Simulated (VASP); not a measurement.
Write the native input for VASP 6.6.1 that does the following.

| Quantity | Value |
| --- | --- |
| Task | single point |
| Functional | r2SCAN |
| Dispersion | D3(BJ) |
| Potentials or basis | VASP PAW PBE potentials, release 64 (F, H, O) |
| Cutoff | 520 eV |
| k mesh | 1 × 1 × 1 |
| Occupations | fermi-dirac, width 0.02 eV |
| Spin | no spin polarisation |
| Dipole correction | no |
| Further INCAR settings | LREAL = Auto; ALGO = Normal; EDIFF = 1e-07; NBANDS = 58 |

The system is H3OF.

```
CELL_PARAMETERS angstrom
7.46502 0.00000 0.00000
0.00000 7.46502 0.00000
0.00000 0.00000 7.46502
ATOMIC_POSITIONS crystal
F 0.70769 0.63342 0.32112
F 0.81286 0.11022 0.87899
F 0.30212 0.49661 0.81700
F 0.37188 0.38391 0.50587
F 0.45741 0.86165 0.20055
H 0.74320 0.50238 0.32241
H 0.77163 0.05914 0.76952
H 0.37875 0.60195 0.81231
H 0.30311 0.40004 0.61239
H 0.54536 0.77543 0.21725
H 0.89201 0.26563 0.37199
H 0.80422 0.28241 0.17693
H 0.46991 0.84213 0.86903
H 0.54909 0.75465 0.69376
H 0.09267 0.59081 0.94407
H 0.88516 0.62086 0.94020
H 0.19042 0.28138 0.39183
H 0.18705 0.08851 0.32316
H 0.59929 0.04154 0.52481
H 0.71359 0.86569 0.50838
O 0.79209 0.32080 0.30371
O 0.50151 0.73437 0.81351
O 0.98291 0.59535 0.01500
O 0.12439 0.17093 0.41489
O 0.69581 0.97874 0.57731
```

The cell was built by a generator and needn't be a form met in nature.

The input as run:

POSCAR

```
H3OF
1.0
    7.4650220000      0.0000000000      0.0000000000
    0.0000000000      7.4650220000      0.0000000000
    0.0000000000      0.0000000000      7.4650220000
F H O
5 15 5
Direct
    0.7076871307      0.6334207722      0.3211243048
    0.8128576178      0.1102207067      0.8789927210
    0.3021156535      0.4966093871      0.8169969224
    0.3718810206      0.3839104560      0.5058658903
    0.4574132534      0.8616451499      0.2005486387
    0.7431994172      0.5023829803      0.3224103023
    0.7716253214      0.0591424915      0.7695221796
    0.3787530700      0.6019540197      0.8123083897
    0.3031069433      0.4000390086      0.6123893540
    0.5453567317      0.7754297308      0.2172532110
    0.8920134462      0.2656254730      0.3719881870
    0.8042173218      0.2824104202      0.1769318295
    0.4699115421      0.8421274579      0.8690262400
    0.5490941621      0.7546528329      0.6937554906
    0.0926721984      0.5908087076      0.9440695553
   -0.1148422603      0.6208555045      0.9401981669
    0.1904214080      0.2813789430      0.3918273784
    0.1870456644      0.0885061022      0.3231604676
    0.5992882539      1.0415374529      0.5248075625
    0.7135946820      0.8656906838      0.5083843021
    0.7920941157      0.3208028054      0.3037097546
    0.5015122527      0.7343715799      0.8135140124
   -0.0170930508      0.5953498864      1.0150003577
    0.1243934713      0.1709305076      0.4148949595
    0.6958050492      0.9787379059      0.5773057333
```

INCAR.step1

```
ALGO = Normal ; EDIFF = 1E-4
ENCUT = 520 ; GGA = PE
ISMEAR = -1 ; LASPH = True
LCHARG = False ; LREAL = Auto
LWAVE = True ; NBANDS = 58
NELM = 80 ; PREC = Accurate
SIGMA = 0.02
```

INCAR.step2

```
ALGO = Normal ; EDIFF = 1E-7
ENCUT = 520 ; ISIF = 2
ISMEAR = -1 ; ISTART = 1
IVDW = 12 ; LASPH = True
LCHARG = False ; LMIXTAU = True
LREAL = Auto ; LWAVE = False
METAGGA = R2SCAN ; NBANDS = 58
NELM = 80 ; PREC = Accurate
SIGMA = 0.02 ; VDW_A1 = 0.49484001
VDW_A2 = 5.73083694 ; VDW_S6 = 1.0
VDW_S8 = 0.78981345
```

KPOINTS

```
k-points
0
Gamma
  1 1 1
```

Potentials or basis: VASP PAW PBE potentials, release 64 (F, H, O).

Launch:

```sh
$ cat potpaw_PBE.64/F/POTCAR potpaw_PBE.64/H/POTCAR potpaw_PBE.64/O/POTCAR > POTCAR
$ cp INCAR.step1 INCAR
$ mpirun -np 1 vasp_gam > vasp.out
$ cp INCAR.step2 INCAR
$ mpirun -np 1 vasp_gam > vasp.out
```

Results of the run:

```yaml
Pressure: -0.6 GPa
Largest_force: 2.821 eV/Å
Band_gap_on_the_k_mesh: 5.09 eV, direct
Dispersion_energy_per_atom: -0.009 eV
```

Caveat: the PAW data sets were made with another functional, which shifts forces and pressure a little.

It took 2.9 min on 1 thread of Intel(R) Xeon(R) Platinum 8488C (Sapphire Rapids), on a shared host, peak memory 0.45 GiB.
